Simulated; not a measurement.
## As3Pt: from a trial structure to a relaxed crystal

Computed with an electronic-structure code, DFT PBE, scalar-relativistic, plane waves, PAW. Cutoff 420 eV, Γ-centred k mesh, Gaussian smearing, no spin polarisation in the final step.

As3Pt was placed on the BiF3 (D0_3) structure type (Fm-3m, No. 225), with Pt in place of Bi, As in place of F, at a guessed volume.

```xyz
4
Lattice="0.0000 3.5392 3.5392 3.5392 0.0000 3.5392 3.5392 3.5392 0.0000" Properties=species:S:1:pos:R:3 pbc="T T T"
As    3.5392    3.5392    3.5392
As    1.7696    1.7696    1.7696
As    5.3088    5.3088    5.3088
Pt    0.0000    0.0000    0.0000
```

Steps on the 4×4×4 mesh (4 atoms). 5 of 6 steps are shown, and the free energy counts from the last. Trial steps that were taken back and renewals of the plane-wave basis can be among the rows.

```csv
step,ΔF (meV/atom),V (Å³/atom),P (GPa)
1,234.2,22.17,-14.29
2,24.7,19.08,-6.07
3,4.2,17.31,3.30
4,-0.7,17.89,-0.41
6,0.0,17.82,-0.01
```

A final relaxation ran on a 12×12×12 mesh. The relaxed crystal, Fm-3m (No. 225):

Space group Fm-3m (No. 225). a = 6.571 Å, b = 6.571 Å, c = 6.571 Å, α = 90.00°, β = 90.00°, γ = 90.00°
```csv
atom,site,symmetry,x,y,z
As,4b,m-3m,0.5000,0.0000,0.0000
As,8c,-43m,0.2500,0.7500,0.7500
Pt,4a,m-3m,0.0000,0.0000,0.0000
```

| Item | Value |
| --- | --- |
| Volume per atom | 17.73 Å³ |
| Density | 9.83 g/cm³ |
| Energy over the elements | 0.28 eV/atom |
| Gap on the 12×12×12 mesh | 0 eV (a metal) |

Energies over the elements count from the elements' standard structures at the same level, with no empirical corrections.

The final run used a 12×12×12 mesh on its 4-atom cell and 0.10 eV smearing. For metals, differences of a few meV/atom aren't resolved. Spin–orbit coupling is left out.

Symmetry constrained the relaxation, so the result can be a saddle point.

Cost: 3 runs of about 0.94 core-minutes in all, on Arm Neoverse V2 (shared hosts).